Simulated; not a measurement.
## YGePd: reading a single point

```
Ge Pd Y
1.0
     2.38914    3.84157    0.09629
    -2.13452    3.69457    0.02754
     0.11395    0.11848    7.40629
Ge Pd Y
2 2 2
Direct
  0.34596 0.30851 0.83864
  0.65090 0.68160 0.33685
  0.33414 0.29193 0.23858
  0.71384 0.62400 0.76121
  0.01295 0.97451 0.02571
  0.98485 0.03001 0.53420
```

Level: r2SCAN, no spin polarisation; 500 eV; 5×5×3 (shifted by 0, 0.5, 0 steps) mesh; fermi-dirac occupations (width 0.1 eV); the program, fixed geometry.

(1) Give the Bader charges.

(2) What do density and ELF say about some of the short contacts?

(3) What happens at the Fermi level?

(4) Is the cell too large or too small?

(5) Where is the largest force?

Origin: a cell with some sites substituted, so it need not be a known compound. Caveats: the k mesh is coarse if the cell is a metal.

Results:

(1) Bader charges in e: Y +1.75, Ge -0.75, Pd -1.00. In the mean Y gives up most and Pd takes most.

(2) Ge–Pd at 2.43 Å: least valence density 0.50 e/Å³ and ELF 0.38 there. Pd–Y at 2.79 Å: least valence density 0.28 e/Å³ and ELF 0.17 there. Ge–Y at 2.83 Å: least valence density 0.22 e/Å³ and ELF 0.15 there. These are pseudo-fields; inside the PAW spheres they differ from the all-electron ones.

(3) It is a metal, with about 4.4 states/eV a cell as the mean within 0.25 eV of the Fermi level, mostly Ge p (40 %), Y d (34 %) and Pd d (20 %).

(4) The pressure is -3.0 GPa (compression positive), so with the atoms held at these fractions the cell would first shrink; the forces are large, so a full relaxation may end otherwise. The principal stresses -7.3, -3.0, 1.3 GPa differ, so its shape would change too.

(5) The largest is on Y5: 1.17 eV/Å, components (-0.55, -0.42, 0.94). It makes 135° with the line to a nearest neighbour, Ge1 at 2.83 Å, pointing away from it.

Time and hardware: the run behind this (6 atoms in its input) took 1.9 min on 2 threads (processor not recorded). The program was a development build.
